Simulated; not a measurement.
The calculation used DFT PBE, scalar-relativistic, plane waves, PAW. All cells share a 420 eV cutoff and Γ-centred k meshes spaced at most about 0.3 Å⁻¹ (about 0.25 or finer for metals, 2π included). No spin polarisation in the final relaxations.

These are static total energies at zero pressure.

Two relaxed structures of Sn₂TeS₃:

A.

```yaml
crystal:
  lattice:
    - [2.47229, 1.42738, 7.45089]
    - [-2.47229, 1.42738, 7.45089]
    - [0.00000, -2.85476, 7.45089]
  atoms:
    - { symbol: Sn, position: [0.09004, 0.09004, 0.09004] }
    - { symbol: Sn, position: [0.90996, 0.90996, 0.90996] }
    - { symbol: Te, position: [0.50000, 0.50000, 0.50000] }
    - { symbol: S, position: [0.00000, 0.50000, 0.50000] }
    - { symbol: S, position: [0.50000, 0.00000, 0.50000] }
    - { symbol: S, position: [0.50000, 0.50000, 0.00000] }
```

B.

```yaml
crystal:
  lattice:
    - [5.13027, 0.00000, 0.00000]
    - [-2.56513, 4.44294, 0.00000]
    - [0.00000, 0.00000, 7.75355]
  atoms:
    - { symbol: Sn, position: [0.33333, 0.66667, 0.30632] }
    - { symbol: Sn, position: [0.66667, 0.33333, 0.69368] }
    - { symbol: Te, position: [0.00000, 0.00000, 0.50000] }
    - { symbol: S, position: [0.50000, 0.50000, 0.00000] }
    - { symbol: S, position: [0.50000, 0.00000, 0.00000] }
    - { symbol: S, position: [0.00000, 0.50000, 0.00000] }
```

Problem. Which form is favoured at zero pressure, and by what margin per atom?

Solution. B is lower, by 80 meV/atom. A has space group R-3m (No. 166), 26.3 Å³/atom and no gap on its mesh; B has space group P-3m1 (No. 164), 29.5 Å³/atom and no gap. The shortest distance is 2.47 Å (S–S) in A and 2.57 Å (S–S) in B. The lower one is the more open, so pressure narrows the difference. Even the lower one lies +0.10 eV/atom against the reference forms of the elements (uncorrected), so neither is stable at this level. In A, around Sn lie 6 S at 3.19 Å and 3 Te at 3.33 Å; around Te lie 6 Sn at 3.33 Å and 6 S at 3.99 Å; around S lie 4 S at 2.47 Å, 4 Sn at 3.19 Å and 2 Te at 3.99 Å. In B, around Sn lie 3 S at 2.80 Å and 3 Te at 3.32 Å; Te has 6 Sn at 3.32 Å; S has 4 S at 2.57 Å and 2 Sn at 2.80 Å. Both come from invented guesses. A third cell relaxed alike, in P-3m1, lies 198 meV/atom below the lower of the two.

These runs have no spin–orbit coupling, which can matter for Te. Cells relaxed within their symmetry can be saddle points.

Time and hardware: 3 of the runs behind this (PBE cell relaxation; inputs of 6 atoms) took 7.2 to 11 min of wall time each, on one thread of Intel Xeon at 2.5 GHz (Skylake/Cascade Lake). Launch command: `dft run input.yaml --threads 1 --pin off --max-ram 2560MiB --backend cpu --events-out ev --progress --plain --runs-dir out`. The hosts were shared, so the times are rough. The program was a development build.
